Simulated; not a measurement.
The calculation used DFT PBE, scalar-relativistic, plane waves, PAW. Cutoff 420 eV, Γ-centred meshes of about 0.25 Å⁻¹ or finer for metals and 0.3 Å⁻¹ for insulators (2π included), Gaussian smearing. No spin polarisation.

These are static total energies at zero pressure.

Two forms of Ba₂HgW₂ were relaxed alike.

A.

```cif
data_structure
_symmetry_space_group_name_H-M 'P4/mmm'
_symmetry_Int_Tables_number 123
_cell_length_a 3.6872
_cell_length_b 3.6872
_cell_length_c 11.0053
_cell_angle_alpha 90.000
_cell_angle_beta 90.000
_cell_angle_gamma 90.000
_cell_volume 149.63
loop_
_atom_site_label
_atom_site_type_symbol
_atom_site_symmetry_multiplicity
_atom_site_Wyckoff_symbol
_atom_site_fract_x
_atom_site_fract_y
_atom_site_fract_z
_atom_site_occupancy
Ba1 Ba 2 h 0.50000 0.50000 0.72099 1
Hg1 Hg 1 b 0.00000 0.00000 0.50000 1
W1 W 1 c 0.50000 0.50000 0.00000 1
W2 W 1 a 0.00000 0.00000 0.00000 1
```

B.

```cif
data_structure
_symmetry_space_group_name_H-M 'Cmmm'
_symmetry_Int_Tables_number 65
_cell_length_a 3.7416
_cell_length_b 14.8572
_cell_length_c 5.4207
_cell_angle_alpha 90.000
_cell_angle_beta 90.000
_cell_angle_gamma 90.000
_cell_volume 301.33
loop_
_atom_site_label
_atom_site_type_symbol
_atom_site_symmetry_multiplicity
_atom_site_Wyckoff_symbol
_atom_site_fract_x
_atom_site_fract_y
_atom_site_fract_z
_atom_site_occupancy
Ba1 Ba 4 j 0.00000 0.63338 0.50000 1
Hg1 Hg 2 a 0.00000 0.00000 0.00000 1
W1 W 4 i 0.00000 0.80413 0.00000 1
```

Problem. Which would you expect to be lower, and how large is the difference?

Solution. They are level within the accuracy (4 meV/atom apart, with A the lower in these runs). A has space group P4/mmm (No. 123), 29.9 Å³/atom and no gap on its mesh; B has space group Cmmm (No. 65), 30.1 Å³/atom and no gap. Counting all near atoms (those within 1.25 times the shortest distance at each site; a plus sign parts nearer from farther groups; a slash parts the counts of unlike sites), A has Ba 1+8, Hg 12, W 4/4+2 and B has Ba 15, Hg 2, W 2+1. Even the lower one lies +0.64 eV/atom against the reference forms of the elements (uncorrected), so neither is stable at this level. Both come from trial cells of a structure search, whose lowest cell (I4/mmm, 27.9 Å³/atom) lies 199 meV/atom below the lower of the two.

For metals, differences of a few meV/atom aren't resolved. Spin–orbit coupling, which can matter for Hg and W, is left out. Cells relaxed within their symmetry can be saddle points. Some candidate types were left out of the draw beforehand, so a known form may be missing.

Time and hardware: 3 of the runs behind this (PBE cell relaxation; inputs of 5 atoms) needed 3 to 10 min of wall time each, on one thread of Intel Xeon at 2.5 GHz (Skylake/Cascade Lake). Launch command: `dft run input.yaml --threads 1 --pin off --max-ram 2560MiB --backend cpu --events-out ev --progress --plain --runs-dir out`. The hosts were shared, and the program was a development build.
